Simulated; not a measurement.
# Charge transition levels of Mn started on an Al site in zincblende AlN

Supercell of 64 atoms (a = 8.755 Å, b = 8.755 Å, c = 8.755 Å, α = 90.00°, β = 90.00°, γ = 90.00°), the single k point (¼, ¼, ¼) without its symmetry partners, the program with PAW and plane waves, without spin–orbit coupling. Each charge state was relaxed with PBEsol; other functionals are single points on PBEsol atoms; where several starts ran, each row takes the lowest. The valence top and gap of the host come from its small cell on a dense mesh, with the band extrema sought between the mesh points, lined up by the mean potential. Energies hold the monopole and alignment terms (assumed dielectric constant 8.5) and put the Fermi level at the host's valence top.

PBEsol (host gap 3.19 eV):

```
charge  energy less that of q = +4 (eV)  moment (μB)  nearest atoms to the placed atom or the middle of the vacant sites (Å)
    +4                            0.000  0 (no spin)                                          N 1.71, N 1.72, N 1.72, N 1.72
    +3                           -1.068          1.0                                          N 1.75, N 1.75, N 1.76, N 1.76
    +2                           -1.815          2.0                                          N 1.80, N 1.80, N 1.80, N 1.80
    +1                           -0.835          3.0                                          N 1.85, N 1.85, N 1.85, N 1.93
     0                            0.661          4.0                                          N 1.92, N 1.94, N 1.95, N 1.97
    −1                            2.780          5.0                                          N 2.02, N 2.02, N 2.02, N 2.02
```

(1) Where do the PBEsol transition levels lie? A level (q/q′) is [E(q′) − E(q)]/(q − q′).

HSE06 (host gap 4.55 eV):

```csv
charge,energy less that of q = +4 (eV),moment (μB),nearest atoms to the placed atom or the middle of the vacant sites (Å)
+4,0.000,0 (no spin),"N 1.71, N 1.72, N 1.72, N 1.72"
+1,-1.463,3.0,"N 1.85, N 1.85, N 1.85, N 1.93"
0,0.111,4.0,"N 1.92, N 1.94, N 1.95, N 1.97"
−1,2.486,5.0,"N 2.02, N 2.02, N 2.02, N 2.02"
```

(2) Where do the HSE06 transition levels lie? A level (q/q′) is [E(q′) − E(q)]/(q − q′).

A level within a few tenths of an eV of an edge may be shallow, or near the edge only because that functional's gap is too small. A cell of this size at one k point can't place a shallow carrier.

Each state relaxed from few starts and may have missed a lower structure; the structure can change with the charge, also beyond the atoms listed.

The alignment term reaches 0.31 eV here, and the levels are uncertain by a good part of that.

A level outside the gap means that one of its two charge states isn't stable for a Fermi level in the gap, in this cell.

## Answers

(1) Among the charges computed, from the valence top: (+4/+3) at -1.07 eV, below the gap; (+3/+2) at -0.75 eV, below the gap; (+2/+1) at 0.98 eV; (+1/0) at 1.50 eV; (0/−1) at 2.12 eV.

(2) Among the charges computed, from the valence top: (+4/+1) at -0.49 eV, below the gap, across charges that are missing here (it is a level only if those are never the lowest); (+1/0) at 1.57 eV; (0/−1) at 2.38 eV.

Substitutional Mn is a deep, amphoteric centre: in both functionals the donor level (+1/0) and the acceptor level (0/−1) lie well inside the gap, at 1.57 and 2.38 eV in HSE06. It should therefore trap carriers rather than supply free holes. The moments fit high-spin Mn going from d³ at +1 through d⁴ when neutral to d⁵ at −1, that is Mn⁴⁺, Mn³⁺ and Mn²⁺. In a tetrahedral field these added electrons enter t₂ orbitals, which are antibonding towards N, so the Mn–N distances grow to 2.02 Å at −1. The unequal distances at +1 and neutral suggest Jahn–Teller distortion of a partly filled t₂ shell, whereas the half-filled shell at −1 has no such drive. Both levels sit at similar heights above the valence top in the two functionals, probably because exact exchange lowers the occupied d states and the N 2p valence top together. The moments establish local spins, but say nothing about magnetic order between Mn atoms.

Wall-clock times, where recorded: PBEsol single point (5 runs), 0.7 to 13 s each on 2 to 8 threads, plus one NVIDIA GB300 GPU for one of the runs; PBEsol relaxation (6 runs, 64 atoms), 34 s to 2.5 min each on 7 threads; HSE06 single point (9 runs), 11 s to 5.3 min each on 2 to 8 threads, plus one NVIDIA GB300 GPU for one of the runs. They ran on 2 to 8 threads of Arm Neoverse V2 (where recorded), plus one NVIDIA GB300 GPU for 2 of the runs. Launch command of the longest: `dft run in.yaml --threads 7 --pin off --max-ram 13300MiB --runs-dir r --events-out ev --progress --plain`. This isn't a like-for-like benchmark. Some machines were shared, so the times are rough. The program was a development build.
